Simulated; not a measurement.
**Two states of GdTlPd**

```yaml
crystal:
  lattice:
    - [3.74764, 6.67610, -0.09948]
    - [-3.95681, 6.79686, 0.13771]
    - [-0.11628, 0.01082, 3.81255]
  atoms:
    - { symbol: Tl, position: [0.22407, 0.76623, 0.00084] }
    - { symbol: Tl, position: [0.76184, 0.99213, 0.98872] }
    - { symbol: Tl, position: [0.01189, 0.25750, 0.97439] }
    - { symbol: Pd, position: [0.02389, 0.99143, 0.50307] }
    - { symbol: Pd, position: [0.34454, 0.34141, 0.99913] }
    - { symbol: Pd, position: [0.64347, 0.69519, 0.02455] }
    - { symbol: Gd, position: [0.55953, 0.43598, 0.46902] }
    - { symbol: Gd, position: [0.40715, 0.98550, 0.43857] }
    - { symbol: Gd, position: [0.98023, 0.60108, 0.49328] }
```

The numbers come from plane-wave PAW DFT: r2SCAN, with U_eff = 4.29 eV on Gd f (all-electron-ortho-atomic projectors), 500 eV, 3×3×5 (shifted by 0, 0.5, 0 steps) k points, fermi-dirac occupations (width 0.1 eV). Nothing was relaxed.

State A: Gd7 up, Gd8 up, Gd9 up (collinear spin). State B: Gd7 down, Gd8 up, Gd9 down (collinear spin).

Task: Compare the two self-consistent states.

Result: State A is lower by 6.1 meV an atom at zero smearing; in free energy at this smearing B lies +4.5 meV an atom from A. So small a gap isn't resolved on this mesh where a state is a metal.

| state | free energy (meV/atom) | largest moment in a small sphere (μB) | net moment (μB/cell) | gap on mesh (eV) | pressure (GPa) | largest force (eV/Å) |
| --- | --- | --- | --- | --- | --- | --- |
| A | 0.0 | 7.15 | 22.50 | metal | 7.3 | 3.10 |
| B | 4.5 | 7.13 | 7.48 | metal | 7.3 | 3.11 |

Origin: a strained cell with displaced atoms, so it need not be a known compound. Caveats: the k mesh is coarse if the cell is a metal; atoms or cell far from equilibrium.

Cost: of two timed runs behind this (inputs of 9 atoms), the shorter took 2.1 min of wall time and the longer 2.6 min, on 2 threads (processor not recorded). The program was a development build.
